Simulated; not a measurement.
An input:

```yaml
crystal:
  lattice:
    - [4.4176961672, 0.0, 0.0]
    - [-2.2088480836, 3.825837107, 0.0]
    - [0.0, 0.0, 2.4888639497]
  atoms:
    - { symbol: P, position: [1.0, 0.0, 0.0] }
    - { symbol: P, position: [0.3333333333, 0.6666666667, 0.5] }
    - { symbol: P, position: [0.6666666667, 0.3333333333, 0.5] }
hamiltonian:
  xc: rpbe
  pseudopotentials:
    kind: paw
    paw:
      P: "pseudopotentials/P.paw"
basis:
  ecutwfc: 420
  fft_grid_basis: typed
kpoints:
  mp_grid: { grid: [9, 9, 14], shift: [0, 0, 0] }
magnetization:
  spin_polarized: false
scf:
  occupations: { method: fermi_dirac, width: 0.1 }
  lower_state_search: "off"
output:
  stress: true
```

Output

```
Engine: dft, x86_64-unknown-linux-gnu
Pseudopotentials: kind: paw
Pseudopotential: P, paw, valence charge 5, recommended cutoff 420 eV (normal) 
Functional definition: RPBE
  parameter kappa = 0.804
  parameter beta = 0.06672455060314922
  exchange = rpbe_x(kappa = kappa, mu = beta*pi^2/3)
  correlation = pbe_c(beta = beta)
Crystal: 3 atoms, lattice volume = 42.065 Å³
Basis set: ecut = 420 eV, 843 PW (Γ)
Bands: 12, of which v1, the nominal top of the filled ones, is band 8 counted from 1 (7 counted from 0)
Symmetry: 24 space group operations
Space group: P6/mmm (ITA 191), of the structure as read, at distance tolerance 3.5e-5 Å
k-points: 96 of 1134
Non-local potential: P, projectors of the file, l = 0: 2, l = 1: 2, l = 2: 2
PAW form: soft (Blöchl's): semilocal exchange-correlation on the pseudo side does not see the compensation charge
PAW frozen core: P, regenerated for the run's functional, and the local potential with it (the file was generated under x = pbe(κ = 0.804, μ = 0.2195149727645171), c = pbe(β = 0.06672455060314922))
PAW one-centre angular grid: P, 110 points (default); XC on 64 Gauss nodes
Initial density: superposition of atomic densities (neutral atoms: chi_scale 0, normalization atom), corrected by the library's trained network
Initial wavefunctions: pseudopotential atomic-orbital guess
Functional: x = rpbe, c = pbe(β = 0.06672455060314922)
SCF iter   1: F=—  HF=-2274.502502 eV  |F-HF|=—  |Δ(HF+E_count)|=         —  Δρ=4.46e-3  dr2=5.95e-3  ethr=1.77e-3  ⟨swp⟩=5.9  Hψ=17174  notcnv=0  defer=31
automatic band count: the SCF goes on with 16 bands, as 12 were too few: the levels above may hold too much charge
SCF iter   2: F=—  HF=-2274.501779 eV  |F-HF|=—  |Δ(HF+E_count)|=   7.23e-4  Δρ=2.70e-3  dr2=2.29e-3  ethr=3.97e-5  ⟨swp⟩=1.5  Hψ=2405  notcnv=0  defer=38
SCF iter   3: F=—  HF=-2274.501543 eV  |F-HF|=—  |Δ(HF+E_count)|=   2.36e-4  Δρ=2.18e-4  dr2=3.64e-5  ethr=1.53e-5  ⟨swp⟩=2.0  Hψ=2108  notcnv=0  defer=38
SCF iter   4: F=—  HF=-2274.501531 eV  |F-HF|=—  |Δ(HF+E_count)|=   1.26e-5  Δρ=4.96e-5  dr2=9.52e-7  ethr=2.43e-7  ⟨swp⟩=2.4  Hψ=1973  notcnv=0  defer=38
iter 5 did not close the SCF: its close was put off for the readings that it lacked (scf_convergence_deferred on its scf_iter line)
SCF iter   5: F=-2274.501530 eV  HF=-2274.501530 eV  |F-HF|=4.91e-8  |Δ(HF+E_count)|=   1.58e-7  Δρ=1.09e-5  dr2=7.15e-8  ethr=6.34e-9  ⟨swp⟩=1.8  Hψ=1842  notcnv=0  defer=38
SCF iter   6: F=-2274.501530 eV  HF=-2274.501530 eV  |F-HF|=1.82e-12  |Δ(HF+E_count)|=   1.46e-8  Δρ=1.09e-6  dr2=3.32e-10  ethr=4.77e-10  ⟨swp⟩=2.4  Hψ=4521  notcnv=0
SCF 1 converged in 6 iterations: F = -2274.501530 eV  dr2 = 3.32e-10
SCF converged after 6 iterations
Free energy (F): -2274.501530 eV
Harris-Foulkes:  -2274.501530 eV  (|F-HF|=1.82e-12)
Internal energy: -2274.447954 eV  (E = F + TS)
E sigma→0 (E₀):  -2274.474742 eV
Entropy (-TS):   -0.053576 eV (-17.859 meV/atom)
Fermi energy:    11.771353 eV
--- Per-component energies (eV) ---
  E_band       = 77.354185
  E_kinetic    = 210.737616
  E_local      = -44.861143  (includes V_loc(G=0)·N_el)
  E_nonlocal   = 98.252085
  E_hartree    = 8.689166
  E_xc         = -184.893185
  E_vxc        = -183.121634  (∫ρ·V_xc dr)
  E_paw        = -1716.815690  (= ΣΔE_a)
  E_vpaw       = -21.031077  (= ΣTr[D̂ρ^β])
  E_aug_tail   = 0.000010  (compensation charges beyond the density's cutoff)
  E_ewald      = -645.465163
  E_core_change = -0.091650  (= ΣΔE_core)
  E_smearing   = -0.053576  (= −TS)
  E_closure    = -0.000000  (closes the sum)
  Σ components = -2274.501530   (vs F -2274.501530, Δ=0.00e0)
--- Stress (GPa, compression-positive) ---
        4.048043       0.000000       0.000000
       -0.000000       4.048043       0.000000
        0.000000       0.000000       3.585617
  P = ⅓ Tr σ = 3.8939 GPa (38.939 kbar)
```

The RPBE equation of state behind this (3 atoms in its input) took 1.2 s of wall time on 2 threads (processor not recorded). The program was a development build.
